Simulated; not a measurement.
## Gradients around a point defect in GaN with an N vacancy

Defect: an N vacancy, cell charge +1, 31 atoms; a supercell of GaN (wurtzite type, P6_3mc) built from a structure deposited in the COD, with the ions relaxed around the defect (PBE).

```
CELL_PARAMETERS angstrom
6.36000 0.00000 0.00000
-3.18000 5.50792 0.00000
0.00000 0.00000 10.33200
ATOMIC_POSITIONS crystal
Ga 0.16667 0.33333 0.99889
Ga 0.16667 0.33333 0.50149
Ga 0.16451 0.83226 0.99880
Ga 0.16586 0.83293 0.50004
Ga 0.66774 0.33549 0.99880
Ga 0.66707 0.33414 0.50004
Ga 0.66774 0.83226 0.99880
Ga 0.66707 0.83293 0.50004
Ga 0.33382 0.16618 0.24990
Ga 0.33312 0.16688 0.74991
Ga 0.33382 0.66764 0.24990
Ga 0.33312 0.66623 0.74991
Ga 0.83236 0.16618 0.24990
Ga 0.83377 0.16688 0.74991
Ga 0.83333 0.66667 0.25185
Ga 0.83333 0.66667 0.74868
N 0.16667 0.33333 0.68915
N 0.16499 0.83250 0.18769
N 0.16786 0.83393 0.68862
N 0.66750 0.33501 0.18769
N 0.66607 0.33214 0.68862
N 0.66750 0.83250 0.18769
N 0.66607 0.83393 0.68862
N 0.33235 0.16765 0.43646
N 0.33278 0.16722 0.94114
N 0.33235 0.66470 0.43646
N 0.33278 0.66556 0.94114
N 0.83530 0.16765 0.43646
N 0.83444 0.16722 0.94114
N 0.83333 0.66667 0.43892
N 0.83333 0.66667 0.93747
```

Atom numbers follow the list; atoms alike are taken as one site, whose name carries the number of the first.

The vacancy sits at fractional position (0.1667, 0.3333, 0.1875).

All values are calculated (DFT, r2SCAN, plane waves and PAW, scalar-relativistic, collinear spin, 500 eV cutoff, Γ-centred 4×4×2 k-points, Fermi–Dirac smearing 0.01 eV, cell charge +1), not measured. Start moments as typed (μB): 0.5 0 0 0 0 0 0 0 0.5 0 0.5 0 0.5 0 0 0 0 0 0 0 0 0 0 0 0 0 0 0 0 0 0 by atom.

V_zz is the principal component of the electric field gradient with the largest magnitude, η = (V_xx − V_yy)/V_zz and C_Q = eQV_zz/h.

Moments used: Q(69Ga) = 171.0 mb; Q(14N) = 20.44 mb.

The last gradient column comes from a run on the pure host: its own cell of 4 atoms at the same lattice, r2SCAN, 12×12×7 k-points, ions relaxed with PBE. Small differences can come from the two k-meshes.

Task: List the sites by distance from the defect with their parameters.

Result: The start moments die out, and the cell ends without spin.

```tsv
site	atoms alike	distance (Å)	to the next image (Å)	V_zz (10²¹ V/m²)	η	C_Q (MHz)	V_zz (η) in the pure host
Ga1	1	1.95	6.65	14.45	0.00	59.8	0.45 (0.00)
Ga9	3	1.95	4.90	11.75	0.14	48.6	0.45 (0.00)
N25	3	3.13	5.49	1.44	0.09	0.712	0.038 (0.00)
N24	3	3.15	5.50	1.41	0.08	0.695	0.038 (0.00)
N18	3	3.18	3.18	2.29	0.18	1.13	0.038 (0.00)
Ga2	1	3.24	7.09	-0.82	0.00	-3.40	0.45 (0.00)
Ga3	3	3.73	3.73	1.71	0.54	7.08	0.45 (0.00)
Ga15	1	3.73	3.73	-1.19	0.00	-4.90	0.45 (0.00)
N31	1	4.49	4.49	-0.073	0.00	-0.036	0.038 (0.00)
Ga16	1	5.83	5.83	0.85	0.00	3.52	0.45 (0.00)
N19	3	6.06	6.06	0.39	0.42	0.193	0.038 (0.00)
```

The nearest sites are listed, then the nearest (where missing) and the farthest of each element: 11 of 15 sites, with |V_zz| up to 2.45 on the others.

Against the pure host, among the host's own atoms, the gradient tensor moves most on Ga1 at 1.95 Å, by 14.00 along its most changed direction (V_zz from 0.45 to 14.45); on N19, the farthest listed (6.06 Å), it moves by 0.35. On Ga9 the largest value lies along another axis than in the host, so the two V_zz can't be compared directly. On Ga2 and Ga15 the defect's part outweighs the host's, and V_zz turns sign along the same axis.

The defect repeats with the cell of 31 atoms, so it feels its images. N18, Ga3, Ga15, N31, Ga16 and N19 lie about as near to a second image as to the first, so V_zz and η there (zeros too) aren't those beside a lone defect. A uniform background compensates the cell's charge. The program didn't check the stability of this electronic state in full, so a lower one may lie near.  At these positions the forces reach 0.3 eV/Å with r2SCAN.

Of two timed runs behind this (inputs of 4 to 31 atoms), the shorter took 41 s of wall time and the longer 98 s, on 1 to 4 threads of AMD EPYC 7B13 (Zen 3) or Arm Neoverse N1. Launch command of the longer: `dft run input.yaml --threads 4 --pin off --max-ram 10240MiB --backend cpu --events-out ev --progress --plain --runs-dir out`. The machines were shared with other jobs. The program was a development build.
